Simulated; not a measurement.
The calculation used DFT PBE, scalar-relativistic, plane waves, PAW. Settings: cutoff 420 eV, Γ-centred meshes spaced at most about 0.3 Å⁻¹ (2π included), Gaussian smearing. No spin polarisation in the final relaxations.

All energies are static (0 K, no zero-point motion). All come from trial cells, and lower structures may exist.

Question: Order these relaxed structures of Zn5CdO6 by energy, lowest first, with the energy over the lowest of them.
A.

Space group P-3m1 (No. 164). a = 3.107 Å, b = 3.107 Å, c = 15.327 Å, α = 90.00°, β = 90.00°, γ = 120.00°
```csv
atom,site,symmetry,x,y,z
Zn,1a,-3m.,0.0000,0.0000,0.0000
Zn,2d,3m.,0.3333,0.6667,0.8388
Zn,2d,3m.,0.6667,0.3333,0.6774
Cd,1b,-3m.,0.0000,0.0000,0.5000
O,2d,3m.,0.6667,0.3333,0.9194
O,2c,3m.,0.0000,0.0000,0.7583
O,2d,3m.,0.3333,0.6667,0.5988
```

B.

Space group P-4m2 (No. 115). a = 3.313 Å, b = 3.313 Å, c = 14.194 Å, α = 90.00°, β = 90.00°, γ = 90.00°
```tsv
atom	site	symmetry	x	y	z
Zn	2e	2mm.	0.0000	0.0000	0.6591
Zn	2f	2mm.	0.5000	0.5000	0.8182
Zn	1c	-4m2	0.5000	0.5000	0.5000
Cd	1a	-4m2	0.0000	0.0000	0.0000
O	2g	2mm.	0.5000	0.0000	0.7386
O	2g	2mm.	0.0000	0.5000	0.8973
O	2g	2mm.	0.5000	0.0000	0.4205
```

Answer: B (0 meV/atom), A (128 meV/atom). Forms: B Zn and Cd ordered on zinc blende sites, P-4m2; A Zn and Cd ordered on rock salt sites, P-3m1. Counting O atoms around Cd and Zn (those within 1.25 times the shortest such distance or 1.15 times the sum of covalent radii): B has Zn 4, Cd 4; A has Zn 6, Cd 6.

Cells relaxed within their symmetry can be saddle points. Some structure types and database cells were kept out of the candidates from the start, so a known form may be missing.

Of two of the runs behind this (PBE cell relaxation; inputs of 12 atoms), the shorter needed 3.2 min of wall time and the longer 10 min, on one thread of Intel Xeon at 2.5 GHz (Skylake/Cascade Lake). Launch command: `dft run input.yaml --threads 1 --pin off --max-ram 2560MiB --backend cpu --events-out ev --progress --plain --runs-dir out`. The hosts were shared, and the program was a development build.
